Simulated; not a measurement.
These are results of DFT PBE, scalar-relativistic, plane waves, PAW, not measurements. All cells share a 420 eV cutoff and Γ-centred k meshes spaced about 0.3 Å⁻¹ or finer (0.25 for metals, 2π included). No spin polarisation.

Relaxed forms of Be3Se2S:

Cell 1.

```
Be Se S
1.0
    -1.79535    5.38534    2.53683
     1.79535   -5.38534    2.53683
     1.79535    5.38534   -2.53683
Be Se S
3 2 1
Direct
  0.40107 0.24117 0.15990
  0.08127 0.24117 0.84010
  0.76729 0.26729 0.50000
  0.33479 0.00024 0.33455
  0.66569 0.00024 0.66545
  0.99988 0.99988 0.00000
```

Cell 2.

```
Be Se S
1.0
     3.58307    0.00000    0.00000
    -1.79153    3.10303    0.00000
     0.00000    0.00000   17.70185
Be Se S
6 4 2
Direct
  0.66667 0.33333 0.61973
  0.33333 0.66667 0.79151
  0.66667 0.33333 0.96313
  0.33333 0.66667 0.46313
  0.66667 0.33333 0.29152
  0.33333 0.66667 0.11973
  0.33333 0.66667 0.66474
  0.66667 0.33333 0.83569
  0.33333 0.66667 0.33569
  0.66667 0.33333 0.16474
  0.33333 0.66667 0.00020
  0.66667 0.33333 0.50020
```

Q: Order them by Kohn–Sham gap, widest first, and say which is lowest in energy.

A: Gaps on the mesh: 3.24 eV for cell 2, 2.68 eV for cell 1. Lowest in energy is cell 1; cell 2 lies 14 meV/atom higher. The widest gap doesn't belong to the lowest form. Counting S or Se atoms around Be (for each partner element, those within 1.25 times its shortest distance or 1.15 times the sum of covalent radii, where it is the nearest in units of that sum or under 1.3): cell 1 (Imm2, 16.4 Å³/atom) has Be 4; cell 2 (P6_3mc, 16.4 Å³/atom) has Be 4.

Gaps are read on each cell's k mesh and can be smaller between its points; Kohn–Sham gaps at this level usually fall short of measured ones. With atoms moved at random, cell 1 came back. Cell 2 had no clear such test and can be a saddle point. Some types were kept out of the candidates beforehand, so the set may lack a known form.

Wall time of the runs, where recorded: PBE cell relaxation (2 runs, 6 to 12 atoms), 34 to 53 s each on one thread; PBE phonon run, 6.5 min on 3 threads. They ran on Intel Xeon 6975P-C (Granite Rapids). Launch command of the longest: `dft run input.yaml --threads 3 --pin off --max-ram 7680MiB --backend cpu --events-out ev --progress --plain --runs-dir out`. This isn't a like-for-like benchmark. The hosts were shared with other jobs. The program was a development build.
